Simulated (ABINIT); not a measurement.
Wanted: the native input for an ABINIT 10.8.3 (patched build) run.

- Task: single point
- Functional: PBE
- Potentials or basis: JTH PAW PBE v2.0
- Cutoff: 599 eV
- k mesh: 7 × 7 × 9
- Occupations: fermi-dirac, width 0.05 eV
- Spin: no spin polarisation
- Fine-grid cutoff: 1197.3 eV

Crystal: TaGe2.

```
Ta Ge
1.0
     4.32912    0.00000    0.00000
    -2.16456    3.74913    0.00000
     0.00000    0.00000    3.04053
Ta Ge
1 2
Direct
  0.98906 0.98663 0.99120
  0.32831 0.65942 0.48784
  0.65695 0.32011 0.48257
```

The cell was built by a generator and needn't be a form met in nature.

The cell isn't the ideal one: atoms moved at random, drawn with an rms of 0.05 Å.

These files were run (other wordings do the same):

run.abi

```
pp_dirpath "./"
pseudos "Ta.GGA_PBE-JTH.xml, Ge.GGA_PBE-JTH.xml"

acell 8.1808553936 8.1808554003 5.74577058
rprim
     1.0000000000     0.0000000000     0.0000000000
    -0.4999999996     0.8660254040     0.0000000000
     0.0000000000     0.0000000000     1.0000000000
ntypat 2
znucl 73 32
natom 3
typat 1 2 2
xred
    -0.0109380000    -0.0133650000    -0.0087980000
     0.3283080000     0.6594180000     0.4878440000
     0.6569490000     0.3201080000     0.4825700000
chkprim 0
chksymtnons 0
tolsym 1.0e-6

ecut 22.0
pawecutdg 44.0
pawxcdev 0

kptopt 1
ngkpt 7 7 9
nshiftk 1
shiftk 0.0 0.0 0.0

ixc 11

nband 25
occopt 3
tsmear 0.05 eV

nstep 100
tolvrs 1.0e-9

iomode 3
prtwf 0
prteig 0
prtebands 0
prtden 1
prtvha 1
prtvclmb 1
prtpot 1
```

Potentials or basis: JTH PAW PBE v2.0.

Command:

```console
$ abinit run.abi > log 2>&1
```

It gave:

```yaml
Pressure: 7.0 GPa
Largest_force: 0.224 eV/Å
Band_gap_on_the_k_mesh: none (metal or under the smearing width)
Valence_electrons_inside_the_program's_atomic_spheres: Ta 10.52; Ge 12.43
```

Wall time 8.7 min on 1 thread of Arm Neoverse V1, on a shared host, peak memory 0.36 GiB.
